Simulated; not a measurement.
Level of theory: DFT PBE, scalar-relativistic, plane waves, PAW. Settings: cutoff 420 eV, Γ-centred meshes spaced at most about 0.3 Å⁻¹, and about 0.25 Å⁻¹ or finer for metals (2π included), Gaussian smearing. No spin polarisation.

Temperature and zero-point effects are left out.

Compare these two cells of CaSi2N3, each relaxed at this level.

A.

```
CELL_PARAMETERS angstrom
5.20055 0.00000 0.00000
-2.60028 4.50381 0.00000
0.00000 0.00000 2.60480
ATOMIC_POSITIONS crystal
Ca 0.00000 0.00000 0.50000
Si 0.66667 0.33333 0.50000
Si 0.33333 0.66667 0.50000
N 0.00000 0.50000 0.00000
N 0.50000 0.50000 0.00000
N 0.50000 0.00000 0.00000
```

B.

```
CELL_PARAMETERS angstrom
2.77053 1.59956 4.28719
-2.77053 1.59956 4.28719
0.00000 -3.19913 4.28719
ATOMIC_POSITIONS crystal
Ca 0.00000 0.00000 0.00000
Si 0.79375 0.79375 0.79375
Si 0.20625 0.20625 0.20625
N 0.00000 0.50000 0.00000
N 0.50000 0.00000 0.00000
N 0.00000 0.00000 0.50000
```

Question: Which would you expect to be lower, and how large is the difference?

Answer: B is lower, by 0.38 eV/atom. A has space group P6/mmm (No. 191), 10.2 Å³/atom and no gap on its mesh; B has space group R-3m (No. 166), 19.0 Å³/atom and no gap. The shortest distance is 1.99 Å (Si–N) in A and 1.68 Å (Si–N) in B. The lower one is the more open, so pressure narrows the difference. In A, around Ca lie 2 Ca at 2.60 Å, 12 N at 2.91 Å and 6 Si at 3.00 Å; around Si lie 6 N at 1.99 Å, 2 Si at 2.60 Å, 3 Si at 3.00 Å and 3 Ca at 3.00 Å; N is surrounded by 4 Si at 1.99 Å, 6 N at 2.60 Å and 4 Ca at 2.91 Å. In B, Ca has 2 Si at 2.65 Å and 6 N at 2.67 Å; Si has 3 N at 1.68 Å and 1 Ca at 2.65 Å; N has 2 Si at 1.68 Å and 2 Ca at 2.67 Å. Both come from invented guesses. The lowest form computed isn't among them: it has space group P6/mmm (No. 191), 18.7 Å³/atom and lies 210 meV/atom below the best shown.

In P6/mmm, R-3m an odd number of electrons in the primitive cell allows no gap without spin; a larger cell or a magnetic state could open one. A magnetic state wasn't ruled out in cells without spin, among them P6/mmm, R-3m. Cells relaxed within their symmetry can be saddle points. Some structure types and database cells were kept out of the candidates from the start, so a known form may be missing.
